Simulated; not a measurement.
(10−10) slab of wurtzite ZnSe, 11.5 Å thick as cut, bare faces

PAW, plane waves, no spin–orbit coupling unless named; atoms relaxed with PBEsol, the curve by HSE06. The curve holds the local part of the PAW potentials, so its shape inside matter depends on the files.

```
CELL_PARAMETERS angstrom
0.00000 0.00000 6.53202
3.97661 0.00000 0.00000
0.00000 24.47948 0.00000
ATOMIC_POSITIONS crystal
Zn 0.97912 0.99994 0.30842
Zn 0.99290 0.49937 0.45189
Zn 0.99435 0.99924 0.59246
Zn 0.05057 0.49949 0.71080
Zn 0.55140 0.49965 0.28888
Zn 0.49465 0.99918 0.40727
Zn 0.49279 0.49964 0.54784
Zn 0.47832 0.99968 0.69132
Se 0.36540 0.99966 0.31256
Se 0.36757 0.49920 0.45372
Se 0.36888 0.99962 0.59491
Se 0.38605 0.49969 0.74219
Se 0.88695 0.49990 0.25756
Se 0.86918 0.99939 0.40481
Se 0.86743 0.49925 0.54599
Se 0.86463 0.99950 0.68713
```

Planar mean of the electrostatic potential energy along the normal, from the vacuum level:

| z (Å) | v (eV) |
| --- | --- |
| 0.00 | 0.00 |
| 0.27 | 0.00 |
| 0.68 | 0.00 |
| 0.95 | 0.00 |
| 1.36 | 0.00 |
| 1.63 | 0.00 |
| 2.04 | 0.00 |
| 2.31 | 0.00 |
| 2.72 | 0.00 |
| 2.99 | 0.00 |
| 3.40 | 0.00 |
| 3.67 | -0.01 |
| 4.08 | -0.03 |
| 4.35 | -0.07 |
| 4.76 | -0.24 |
| 5.03 | -0.54 |
| 5.44 | -1.88 |
| 5.71 | -3.38 |
| 6.12 | -4.95 |
| 6.39 | -6.65 |
| 6.80 | -10.39 |
| 7.07 | -12.41 |
| 7.48 | -11.98 |
| 7.75 | -10.34 |
| 8.16 | -6.90 |
| 8.43 | -4.42 |
| 8.84 | -2.88 |
| 9.11 | -4.17 |
| 9.52 | -7.40 |
| 9.79 | -8.81 |
| 10.20 | -10.20 |
| 10.47 | -11.21 |
| 10.88 | -9.95 |
| 11.15 | -9.12 |
| 11.56 | -7.05 |
| 11.83 | -4.84 |
| 12.24 | -2.80 |
| 12.51 | -3.75 |
| 12.78 | -6.08 |
| 13.19 | -8.62 |
| 13.46 | -9.54 |
| 13.87 | -11.12 |
| 14.14 | -10.80 |
| 14.55 | -9.28 |
| 14.82 | -8.15 |
| 15.23 | -5.28 |
| 15.50 | -3.23 |
| 15.91 | -3.47 |
| 16.18 | -5.74 |
| 16.59 | -9.27 |
| 16.86 | -11.33 |
| 17.27 | -12.57 |
| 17.54 | -11.63 |
| 17.95 | -7.63 |
| 18.22 | -5.65 |
| 18.63 | -3.91 |
| 18.90 | -2.63 |
| 19.31 | -0.79 |
| 19.58 | -0.36 |
| 19.99 | -0.11 |
| 20.26 | -0.05 |
| 20.67 | -0.01 |
| 20.94 | -0.01 |
| 21.35 | 0.00 |
| 21.62 | 0.00 |
| 22.03 | 0.00 |
| 22.30 | 0.00 |
| 22.71 | 0.00 |
| 22.98 | 0.00 |
| 23.39 | 0.00 |
| 23.66 | 0.00 |
| 24.07 | 0.00 |
| 24.34 | 0.00 |

(1) How far below the vacuum level do the top filled and the lowest empty level lie, by each functional?

## Answers

(1) PBEsol: 5.64 and 4.04 eV (gap 1.60 eV, a 4×6×1 mesh); HSE06: 6.25 and 3.52 eV (gap 2.74 eV, a 3×4×1 mesh). Either level can be a surface state and not a band edge of the crystal.

Run times: 4 timed runs behind this (inputs of 4 to 16 atoms) took 2.3 to 93 s of wall time each, on one NVIDIA GB200 GPU, with 8 threads of Arm Neoverse V2. Among them: PBEsol single point (4 atoms), 2.3 s; HSE06 single point (2 runs, 4 to 16 atoms), 16 to 93 s each. Launch command: `dft run in.yaml --threads 8 --pin off --max-ram 118750MiB --runs-dir r --events-out ev --progress --plain --backend cuda --devices 0, --max-vram 170GiB`. Each time covers all that its run computed. The hosts were shared, so the times are rough. The program was a development build.
